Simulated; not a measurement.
Structure search for ZnCd2Te3

These are results of DFT PBE, scalar-relativistic, plane waves, PAW, not measurements. Settings: cutoff 420 eV, Γ-centred meshes spaced at most about 0.3 Å⁻¹, and about 0.25 Å⁻¹ or finer for metals (2π included), Gaussian smearing. No spin polarisation.

Formation energies are uncorrected and refer to the elements' standard structures at the same level.

Temperature and zero-point effects are left out. The comparison covers the computed candidates alone. These runs have no spin–orbit coupling, which can matter for Te. Kohn–Sham gaps at this level usually fall short of measured ones. The missing spin–orbit coupling can work the other way here. The reference form of Te is held partly by dispersion forces, which this level lacks.

Invented guesses were relaxed alike, and ends that match in structure were merged. ΔE counts from the first row. Coordination counts Te atoms around Cd and Zn (those within 1.25 times the shortest such distance or 1.15 times the sum of covalent radii, 1.27 where that leaves under three; the shortest distance is added where it exceeds 1.18 times the sum of covalent radii). The ends were matched against large subsets of the Crystallography Open Database and the Materials Project, so a missing match doesn't prove that a structure is unreported.

```csv
#,reached from,type and space group,atoms,Å³/atom,coordination,ΔE (meV/atom),gap on mesh (eV),in databases
1,a cell proposed by chemical analogy,Cc (No. 9),12,33.8,"Zn 4, Cd 4",0,0.70,no match
2,a cell proposed by chemical analogy,Imm2 (No. 44),6,33.8,"Zn 4, Cd 4",1,0.67,no match
3,Zn and Cd ordered on zinc blende sites,I-4m2 (No. 119),6,33.9,"Zn 4, Cd 4",5,0.66,no match
4,Zn and Cd ordered on zinc blende sites,P3m1 (No. 156),6,34.0,"Zn 4, Cd 4",11,0.58,no match
5,Zn and Cd ordered on wurtzite sites,P6_3mc (No. 186),12,34.0,"Zn 4, Cd 4",16,0.60,no match
6,Zn and Cd ordered on rock salt sites,P-3m1 (No. 164),6,27.1,"Zn 6, Cd 6",222,0.00,no match
7,Zn and Cd ordered on rock salt sites,I4/mmm (No. 139),6,27.3,"Zn 6, Cd 6",234,0.00,no match
8,Nd2Al3Ga type (R-3m),R-3m (No. 166),6,28.9,"Zn 6, Cd 3",509,0.00,no match
9,random cell,P4/mmm (No. 123),6,32.7,"Zn 4, Cd 4",519,0.00,no match
10,random cell,P6/mmm (No. 191),6,27.6,"Zn 2 from 3.2 Å, Cd 2",610,0.00,no match
11,random cell,P6/mmm (No. 191),6,38.3,"Zn 2, Cd 6 from 3.9 Å",745,0.00,no match
12,random cell,P4/mmm (No. 123),6,50.4,"Zn 2, Cd 4 from 3.7 Å",845,0.00,no match
```

The first two are tied within the noise. The first: Space group Cc (No. 9), monoclinic, a = 7.918 Å, b = 13.743 Å, c = 7.903 Å, β = 109.3°. Around Zn lie 4 Te at 2.68–2.70 Å; Cd on its first site has 4 Te at 2.86–2.87 Å; around Cd on its second site lie 4 Te at 2.85–2.87 Å; Te on its first site has 1 Zn at 2.68 Å and 3 Cd at 2.86 Å; Te on its second site is surrounded by 2 Zn at 2.69–2.70 Å and 2 Cd at 2.87 Å; 1 more site not described. Its energy over the elements is −0.460 eV/atom. Whether it is stable depends on the other phases of the system, which aren't compared here. An observed structure of this formula, if there is one, may be missing.

```
CELL_PARAMETERS angstrom
3.95891 -6.87132 0.00000
3.95891 6.87132 0.00000
-2.61139 0.00000 7.45947
ATOMIC_POSITIONS crystal
Zn 0.92049 0.08055 0.00073
Zn 0.08055 0.92049 0.50073
Cd 0.58499 0.41651 0.99997
Cd 0.24557 0.75320 0.00026
Cd 0.41651 0.58499 0.49997
Cd 0.75320 0.24557 0.50026
Te 0.27515 0.44369 0.11735
Te 0.95949 0.80932 0.13862
Te 0.64016 0.12090 0.11807
Te 0.80932 0.95949 0.63862
Te 0.44369 0.27515 0.61735
Te 0.12090 0.64016 0.61807
```

The second: Space group Imm2 (No. 44), orthorhombic, a = 4.564 Å, b = 13.725 Å, c = 6.481 Å. Around Zn lie 4 Te at 2.68–2.71 Å; Cd is surrounded by 4 Te at 2.85–2.86 Å; around Te on a site of symmetry mm2 lie 2 Zn at 2.71 Å and 2 Cd at 2.86 Å; Te on a site of symmetry m has 1 Zn at 2.68 Å and 3 Cd at 2.85–2.86 Å. Counting Te atoms around Cd and Zn, the first and the second both have Zn 4, Cd 4. Cells relaxed within their symmetry can be saddle points.

```xyz
6
Lattice="-2.2821 6.8625 3.2407 2.2821 -6.8625 3.2407 2.2821 6.8625 -3.2407" Properties=species:S:1:pos:R:3 pbc="T T T"
Zn    0.0000    0.0000    0.0022
Cd    0.0000    4.6135    0.0056
Cd    0.0000    9.1114    0.0056
Te    0.0000    6.8625    1.7742
Te    0.0000    2.1925    1.5367
Te    2.2821    4.6700   -1.7040
```
